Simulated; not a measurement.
A run of the program is set up as follows.

The input input:

```
crystal:
  lattice:
    - [2.73911, 0.0, 0.0]
    - [0.0, 2.73911, 0.0]
    - [0.0, 0.0, 2.96042]
  atoms:
    - { symbol: Co, position: [0.0, 0.0, 0.0], spin: 2.0 }
    - { symbol: P, position: [0.5, 0.5, 0.5] }
hamiltonian:
  xc: pbe0
  pseudopotentials: { kind: paw }
magnetization:
  spin_polarized: true
kpoints:
  mp_grid: { grid: [5, 5, 5] }
scf:
  occupations: { method: fermi_dirac, width: 0.05 }
output:
  forces: true
  stress: true
  eigenvalues: true
```

(1) What does it give for the pressure?

(2) What does it give for the band gap on the k mesh?

(3) Estimate the site moments.

## Answers

(1) -10.2 GPa.

(2) none (metal or under the smearing width).

(3) Co +0.63; P -0.06 μB.

Caveat: the k mesh is coarse (spacing up to 0.46 Å⁻¹), so the values aren't converged, least of all with exact exchange; the magnetic or orbital state may not be the lowest; a cell with one magnetic atom can't hold antiferromagnetic order, which such compounds often take; the PAW data sets come from PBE, with cores solved anew for the run's functional, which leaves a small shift of forces and pressure; the thresholds are loose for stress.

Cost: the PBE0 single point behind this (2 atoms in its input) needed 32 s on one NVIDIA H100 GPU, with 2 threads of AMD EPYC 7R13 (Zen 3). The host was shared, and the program was a development build.
